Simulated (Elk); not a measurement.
**Zn (bcc type) with the speed of light scaled**

```
CELL_PARAMETERS angstrom
-1.55878 1.55878 1.55878
1.55878 -1.55878 1.55878
1.55878 1.55878 -1.55878
ATOMIC_POSITIONS crystal
Zn 0.00000 0.00000 0.00000
```

The cell is a prototype at a set volume, not relaxed; it needn't be the stable phase.

All numbers are PBE results (with spin–orbit coupling) from Elk 11.2.3 (with local patches), with a Γ-centred 17×17×17 k mesh, Fermi–Dirac smearing of 0.082 eV, R·Kmax = 7.5, lmax = 8, sphere radii Zn 2.42 bohr, no spin polarisation. Methods: all-electron APW+lo with Dirac cores.

Elk's basis wasn't converged run by run.

The speed of light is multiplied by the factor in the first column at a fixed cell: 100 is the non-relativistic limit, and factors under 1 make relativity stronger than in nature. Core levels are depths below the Fermi level (valence top where gapped); d and s states are counted within 12 eV under the Fermi level.

| c/c0 | N(EF), interpolated DOS (states/eV/atom) | Zn 3s (eV) | Zn 2p splitting (eV) | centre of filled d (eV) | filled s in the sphere (e) | sphere electrons − Z, Zn |
| --- | --- | --- | --- | --- | --- | --- |
| 0.8 | 0.30 | 129.1 | 37.90 | -7.24 | 0.67 | ? |
| 0.9 | 0.30 | 127.6 | 29.67 | ? | 0.66 | -1.037 |
| 1 | 0.30 | 126.6 | 23.87 | ? | 0.65 | -1.040 |
| 100 | 0.28 | 122.4 | 0.00 | -7.91 | 0.61 | -1.051 |

Problem. Fill in "sphere electrons − Z, Zn" for the row "0.8".

Solution. -1.033.

Problem. Fill in "centre of filled d (eV)" for the row "0.9".

Solution. -7.39.

Problem. Give the missing entry: row "1", column "centre of filled d (eV)".

Solution. -7.49.

Timing: 4 timed runs behind this took 78 to 80 s of wall time each, on one thread of Arm Neoverse V1. Launch command: `OMP_NUM_THREADS=1 elk`. The hosts were shared with other jobs, which can slow a run.
